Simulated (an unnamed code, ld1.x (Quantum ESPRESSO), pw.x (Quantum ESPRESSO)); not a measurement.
Equation-of-state test of one TM potential (beryllium)

ld1.x (Quantum ESPRESSO) 7.5 input, shortened:

```
&input
   title='Be', zed=4., rel=1, dft='PW', iswitch=3,
   config='[He] 2s2 2p0 3d-2'
 /
 &inputp
   pseudotype=2, tm=.true., lloc=-1, rcloc=4.10,
   nlcc=.true., rcore=1.25
 /
3
2S  1  0   2.00   0.00  2.15  2.15  0.0
2P  2  1   0.00   0.00  5.78  5.78  0.0
3D  3  2  -2.00   0.20  4.10  4.10  0.0
 &test
   configts(1)='2s2 2p0'
 /
```

Atomic tests: cutoffs needed: 8 Ry and 21 Ry (the cutoffs (Ry, on a coarse ladder) from which the occupation-weighted sum of valence levels, in a spherical-Bessel basis at the reference potential, stays within 10 and 1 mRy of its value at 400 Ry); ghost test: no extra level below or beside the all-electron valence levels (s, p, d, f tested) (spherical-Bessel basis up to 400 Ry, 20 bohr box); largest excitation error: -511 meV (all-electron minus pseudo) for 2s0 2p1, out of 5 test configurations.

Crystal test: fcc Be in pw.x 7.5, no spin, 18³ k-points, Fermi–Dirac smearing 0.01 Ry, cutoffs 50/200 Ry. The lattice is a test structure that the element need not adopt, and mesh and smearing are coarse.

pw.x input:

```
&control
  calculation='scf', prefix='x', pseudo_dir='./', outdir='./tmp', tstress=.true., disk_io='none'
/
&system
  ibrav=0, nat=1, ntyp=1, ecutwfc=50, ecutrho=200, nbnd=8,
  occupations='smearing', smearing='fd', degauss=0.01
/
&electrons
  conv_thr=1e-09, mixing_beta=0.4, electron_maxstep=70
/
ATOMIC_SPECIES
Be 1.0 Be.UPF
CELL_PARAMETERS angstrom
  0.00000000 1.55637334 1.55637334
  1.55637334 0.00000000 1.55637334
  1.55637334 1.55637334 0.00000000
ATOMIC_POSITIONS crystal
Be 0.0000 0.0000 0.0000
K_POINTS automatic
18 18 18 0 0 0
```

```bash
pw.x < Be.scf.in > Be.scf.out
```

Question: How does the run end?

Answer: It converges; the pressure is -57.59 GPa against -0.58 GPa from all-electron LAPW. The largest radius (5.78 bohr) exceeds half the bond length (2.08 bohr), so the spheres overlap, which is one possible source of error among others. This is a poor potential for the solid. The log shows:

```
Message from routine setup:
     using ibrav=0 with symmetry is DISCOURAGED, use correct ibrav instead
     lattice parameter (alat)  =       4.1594  a.u.
     unit-cell volume          =      50.8824 (a.u.)^3
     number of electrons       =         2.00
     number of Kohn-Sham states=            8
     kinetic-energy cutoff     =      50.0000  Ry
     charge density cutoff     =     200.0000  Ry
     scf convergence threshold =      1.0E-09
     Exchange-correlation= PW
     number of k points=   195  Fermi-Dirac smearing, width (Ry)=  0.0100
     iteration #  1     ecut=    50.00 Ry     beta= 0.40
     total energy              =      -2.56292372 Ry
     estimated scf accuracy    <       0.00575919 Ry
     iteration #  2     ecut=    50.00 Ry     beta= 0.40
     total energy              =      -2.56256069 Ry
     estimated scf accuracy    <       0.00203780 Ry
     iteration #  3     ecut=    50.00 Ry     beta= 0.40
     total energy              =      -2.56256726 Ry
     estimated scf accuracy    <       0.00000044 Ry
     iteration #  4     ecut=    50.00 Ry     beta= 0.40
     total energy              =      -2.56256728 Ry
     estimated scf accuracy    <          7.2E-09 Ry
     iteration #  5     ecut=    50.00 Ry     beta= 0.40
     the Fermi energy is     8.1281 ev
!    total energy              =      -2.56256728 Ry
     estimated scf accuracy    <          7.7E-11 Ry
     smearing contrib. (-TS)   =      -0.00018221 Ry
     The total energy is F=E-TS. E is the sum of the following terms:
     one-electron contribution =       1.84970031 Ry
     hartree contribution      =       0.00932564 Ry
     xc contribution           =      -1.30364426 Ry
     ewald contribution        =      -3.11776677 Ry
     convergence has been achieved in   5 iterations
          total   stress  (Ry/bohr**3)                   (kbar)     P=     -575.90
     Message from routine punch:
     Nothing written, as per user request (disk_io='none')
```

One of the runs behind this needed 0.71 s of wall time on one thread of Arm Neoverse V1. The machine was shared with other jobs, which can slow a run.
